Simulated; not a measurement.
# Mn, hcp: geometry optimisation

Theory: DFT, PBEsol, plane waves (420 eV) with PAW, scalar-relativistic. (PAW data from PBE, frozen cores regenerated.)

k-point mesh 14×14×8, Fermi-Dirac smearing 0.05 eV, starting moments 3.00, -3.00 μB. Cell and atoms relax.

Starting structure:

```
Mn
1.0
     2.55179    0.00000    0.00000
    -1.27589    2.20991    0.00000
     0.00000    0.00000    4.16707
Mn
2
Direct
  0.33333 0.66667 0.25000
  0.66667 0.33333 0.75000
```

Question: The pressure at the start is -25.8 GPa. By how much does the volume change?

Answer: From 11.75 to 10.32 Å³ per atom, -12.2 %. The final cell has a = 2.451 Å, c = 3.965 Å (c/a = 1.617).

Question: How much energy does the relaxation gain?

Answer: 139.3 meV per atom.

Question: Which magnetic state does it end in?

Answer: non-magnetic.

Time and hardware: the PBEsol relaxation behind this (2 atoms in its input) took 2.4 min of wall time on 2 threads of Intel Xeon Platinum 8259CL (Skylake/Cascade Lake). The host was shared, so the time is rough. The program was a development build.
